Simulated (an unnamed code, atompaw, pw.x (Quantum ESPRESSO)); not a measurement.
# Ta: does the PAW (atompaw) potential hold in the solid?

- Element: Ta (Z = 73)
- Generator: atompaw 4.2.0.5
- Type: PAW
- Functional: PBE
- Relativity: scalar-relativistic
- Frozen core: [Kr] 4d10 4f14
- Valence charge: 13
- Reference configuration: 5s2 5p6 5d3 6s2 6p0
- Partial waves: 5s (bound): rc 1.65 bohr; 6s (bound): rc 2.30 bohr; 5p (bound): rc 2.10 bohr; 6p (bound, empty): rc 2.30 bohr; 5d (bound): rc 2.30 bohr; 5d channel at 4.3 Ry: rc 2.30 bohr
- Local potential: bessel scheme, radius 1.90 bohr
- Core correction: smooth core density matched at 2.30 bohr
- Augmentation charge: besselshape compensation charge, radius 1.74 bohr; PAW radius 2.30 bohr; waves and projectors: custom rrkj vanderbiltortho

Crystal test: bcc Ta in pw.x 7.5, no spin, 14³ k-points, Fermi–Dirac smearing 0.01 Ry, cutoffs 50/500 Ry. The lattice is a test structure that the element need not adopt, and mesh and smearing are coarse.

pw.x input:

```
&control
  calculation='scf', prefix='x', pseudo_dir='./', outdir='./tmp', tstress=.true., disk_io='none'
/
&system
  ibrav=0, nat=1, ntyp=1, ecutwfc=50, ecutrho=500, nbnd=14,
  occupations='smearing', smearing='fd', degauss=0.01
/
&electrons
  conv_thr=1e-09, mixing_beta=0.4, electron_maxstep=70
/
ATOMIC_SPECIES
Ta 1.0 Ta.UPF
CELL_PARAMETERS angstrom
  -1.65681297 1.65681297 1.65681297
  1.65681297 -1.65681297 1.65681297
  1.65681297 1.65681297 -1.65681297
ATOMIC_POSITIONS crystal
Ta 0.0000 0.0000 0.0000
K_POINTS automatic
14 14 14 0 0 0
```

```bash
pw.x < Ta.scf.in > Ta.scf.out
```

**Question.** How does the run end?

**Answer.** It converges; the pressure is 0.64 GPa against 1.22 GPa from all-electron LAPW.  The log shows:

```
     Exchange-correlation= SLA PW PBX PBC
     number of k points=   104  Fermi-Dirac smearing, width (Ry)=  0.0100
     iteration #  1     ecut=    50.00 Ry     beta= 0.40
     total energy              =    -727.13936140 Ry
     estimated scf accuracy    <       0.05486817 Ry
     iteration #  2     ecut=    50.00 Ry     beta= 0.40
     total energy              =    -727.13973832 Ry
     estimated scf accuracy    <       0.01263814 Ry
     iteration #  3     ecut=    50.00 Ry     beta= 0.40
     total energy              =    -727.14088672 Ry
     estimated scf accuracy    <       0.00066323 Ry
     iteration #  4     ecut=    50.00 Ry     beta= 0.40
     total energy              =    -727.14099581 Ry
     estimated scf accuracy    <       0.00001719 Ry
     [... 3 iterations left out ...]
     iteration #  8     ecut=    50.00 Ry     beta= 0.40
     total energy              =    -727.14100618 Ry
     estimated scf accuracy    <       0.00000003 Ry
     iteration #  9     ecut=    50.00 Ry     beta= 0.40
     total energy              =    -727.14100620 Ry
     estimated scf accuracy    <       0.00000003 Ry
     iteration # 10     ecut=    50.00 Ry     beta= 0.40
     total energy              =    -727.14100620 Ry
     estimated scf accuracy    <          2.3E-09 Ry
     iteration # 11     ecut=    50.00 Ry     beta= 0.40
     the Fermi energy is    17.9802 ev
!    total energy              =    -727.14100620 Ry
     estimated scf accuracy    <          3.0E-10 Ry
     smearing contrib. (-TS)   =      -0.00558293 Ry
     The total energy is F=E-TS. E is the sum of the following terms:
     one-electron contribution =     -12.37560022 Ry
     hartree contribution      =      16.30231549 Ry
     xc contribution           =     -14.21523969 Ry
     ewald contribution        =     -98.21872040 Ry
     one-center paw contrib.   =    -618.62817845 Ry
     convergence has been achieved in  11 iterations
          total   stress  (Ry/bohr**3)                   (kbar)     P=        6.35
     Message from routine punch:
     Nothing written, as per user request (disk_io='none')
```

Cost: one of the runs behind this, made with atompaw, took 10 s (wall time) on one thread of Intel Xeon 6975P-C. The command was `atompaw < Ta.input > Ta.log`. The host was shared with other jobs, which can slow a run.
